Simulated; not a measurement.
All numbers below come from DFT PBE, scalar-relativistic, plane waves, PAW. All cells share a 420 eV cutoff and Γ-centred k meshes spaced at most about 0.3 Å⁻¹ (about 0.25 or finer for metals, 2π included). No spin polarisation.

Temperature and zero-point effects are left out.

Two forms of Cs3Pt were relaxed alike.

A.

```
Cs Pt
1.0
     4.48059    2.58687    7.89796
    -4.48059    2.58687    7.89796
     0.00000   -5.17374    7.89796
Cs Pt
6 2
Direct
  0.63480 0.86520 0.25000
  0.25000 0.63480 0.86520
  0.86520 0.25000 0.63480
  0.36519 0.13481 0.75000
  0.75000 0.36519 0.13481
  0.13481 0.75000 0.36519
  0.00000 0.00000 0.00000
  0.50000 0.50000 0.50000
```

B.

```
Cs Pt
1.0
     0.00000    4.46403    4.46403
     4.46403    0.00000    4.46403
     4.46403    4.46403    0.00000
Cs Pt
3 1
Direct
  0.50000 0.50000 0.50000
  0.25000 0.25000 0.25000
  0.75000 0.75000 0.75000
  0.00000 0.00000 0.00000
```

Problem. Which is lower in energy, and by how much?

Solution. A is lower, by 212 meV/atom. A has the AlF3 type, space group R-3c (No. 167), 68.7 Å³/atom and no gap on its mesh; B has the BiF3 (D0_3) type, space group Fm-3m (No. 225), 44.5 Å³/atom and no gap. Counting all near atoms (those within 1.25 times the shortest distance at each site; a plus sign parts nearer from farther groups), A has Cs 2, Pt 6 and B has Cs 8+6, Pt 8+6. The lower one is the more open, so pressure narrows the difference. Both come from invented guesses.

Spin–orbit coupling, which can matter for Pt, is left out. Cells relaxed within their symmetry can be saddle points.
